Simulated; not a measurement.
The calculation used DFT PBE, scalar-relativistic, plane waves, PAW. Settings: cutoff 420 eV, Γ-centred meshes spaced at most about 0.3 Å⁻¹, and about 0.25 Å⁻¹ or finer for metals (2π included), Gaussian smearing. Spin is collinear.

Temperature and zero-point effects are left out.

Problem. Order these relaxed structures of MnAlC4N4 by energy, lowest first, with the energy over the lowest of them.
1.
(parallel moments up to 2.1 μB)
```cif
data_structure
_symmetry_space_group_name_H-M 'Cmmm'
_symmetry_Int_Tables_number 65
_cell_length_a 7.1550
_cell_length_b 7.9578
_cell_length_c 7.1627
_cell_angle_alpha 90.000
_cell_angle_beta 90.000
_cell_angle_gamma 90.000
_cell_volume 407.83
loop_
_atom_site_label
_atom_site_type_symbol
_atom_site_symmetry_multiplicity
_atom_site_Wyckoff_symbol
_atom_site_fract_x
_atom_site_fract_y
_atom_site_fract_z
_atom_site_occupancy
Al1 Al 2 a 0.00000 0.00000 0.00000 1
Mn1 Mn 2 c 0.50000 0.00000 0.50000 1
C1 C 8 o 0.19684 0.00000 0.80338 1
N1 N 8 o 0.31274 0.00000 0.68723 1
```

2.
(parallel moments up to 2.3 μB)
```cif
data_structure
_symmetry_space_group_name_H-M 'P4/mmm'
_symmetry_Int_Tables_number 123
_cell_length_a 7.1873
_cell_length_b 7.1873
_cell_length_c 3.3645
_cell_angle_alpha 90.000
_cell_angle_beta 90.000
_cell_angle_gamma 90.000
_cell_volume 173.80
loop_
_atom_site_label
_atom_site_type_symbol
_atom_site_symmetry_multiplicity
_atom_site_Wyckoff_symbol
_atom_site_fract_x
_atom_site_fract_y
_atom_site_fract_z
_atom_site_occupancy
Al1 Al 1 a 0.00000 0.00000 0.00000 1
Mn1 Mn 1 c 0.50000 0.50000 0.00000 1
C1 C 4 j 0.19696 0.80304 0.00000 1
N1 N 4 j 0.31212 0.68788 0.00000 1
```

3.
(parallel moments up to 2.6 μB)
```cif
data_structure
_symmetry_space_group_name_H-M 'P-43m'
_symmetry_Int_Tables_number 215
_cell_length_a 5.7684
_cell_length_b 5.7684
_cell_length_c 5.7684
_cell_angle_alpha 90.000
_cell_angle_beta 90.000
_cell_angle_gamma 90.000
_cell_volume 191.94
loop_
_atom_site_label
_atom_site_type_symbol
_atom_site_symmetry_multiplicity
_atom_site_Wyckoff_symbol
_atom_site_fract_x
_atom_site_fract_y
_atom_site_fract_z
_atom_site_occupancy
Al1 Al 1 b 0.50000 0.50000 0.50000 1
Mn1 Mn 1 a 0.00000 0.00000 0.00000 1
C1 C 4 e 0.19753 0.19753 0.19753 1
N1 N 4 e 0.31565 0.31565 0.31565 1
```

Solution. 3 (0 meV/atom), 2 (193 meV/atom), 1 (221 meV/atom). Forms: cell 3 P-43m; cell 2 P4/mmm; cell 1 Cmmm. All come from invented guesses. Even the lowest of the cells shown lies +0.12 eV/atom against the elements.

The k mesh leaves some 4 meV/atom of noise in the energy of each metallic cell. Weakly bound directions are ill-defined at this level, which has no dispersion term (Cmmm), and this can change margins and order among such cells. In such compounds of Mn a zero gap at this level may well be an artefact, since no Hubbard U is applied. Another magnetic order may lie lower. Cells relaxed within their symmetry can be saddle points. Some structure types and database cells were kept out of the candidates from the start, so a known form may be missing.
